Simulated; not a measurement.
## Mo, hcp: geometry optimisation

The calculation used DFT, RPBE, plane waves (420 eV) with PAW, scalar-relativistic. The PAW files were generated under PBE, with cores re-solved for the functional.

k-point mesh 13×13×7, Fermi-Dirac smearing 0.1 eV, no spin polarisation. Cell and atoms relax.

Starting structure:

```yaml
crystal:
  lattice:
    - [2.8039216218, 0.0, 0.0]
    - [-1.4019608109, 2.4282673547, 0.0]
    - [0.0, 0.0, 4.5788040084]
  atoms:
    - { symbol: Mo, position: [0.3333333333, 0.6666666667, 0.25] }
    - { symbol: Mo, position: [0.6666666667, 0.3333333333, 0.75] }
hamiltonian:
  xc: rpbe
  pseudopotentials:
    kind: paw
    paw:
      Mo: "pseudopotentials/Mo.paw"
basis:
  ecutwfc: 420
  fft_grid_basis: typed
kpoints:
  mp_grid: { grid: [13, 13, 7], shift: [0, 0, 0] }
magnetization:
  spin_polarized: false
scf:
  occupations: { method: fermi_dirac, width: 0.1 }
relax:
  max_steps: 60
  f_tol: 0.01
  cell: {}
```

Task: What cell does the relaxation end in?

Result: P6_3/mmc with a = 2.771 Å, c = 4.918 Å (c/a = 1.775); 16.35 Å³ per atom against 15.59 at the start (4.9 %).

Task: How much energy does the relaxation gain?

Result: 47.5 meV per atom.

The RPBE relaxation behind this (2 atoms in its input) took 9.5 s of wall time on 2 threads of Arm Neoverse V1. The host was shared with other jobs. The program was a development build.
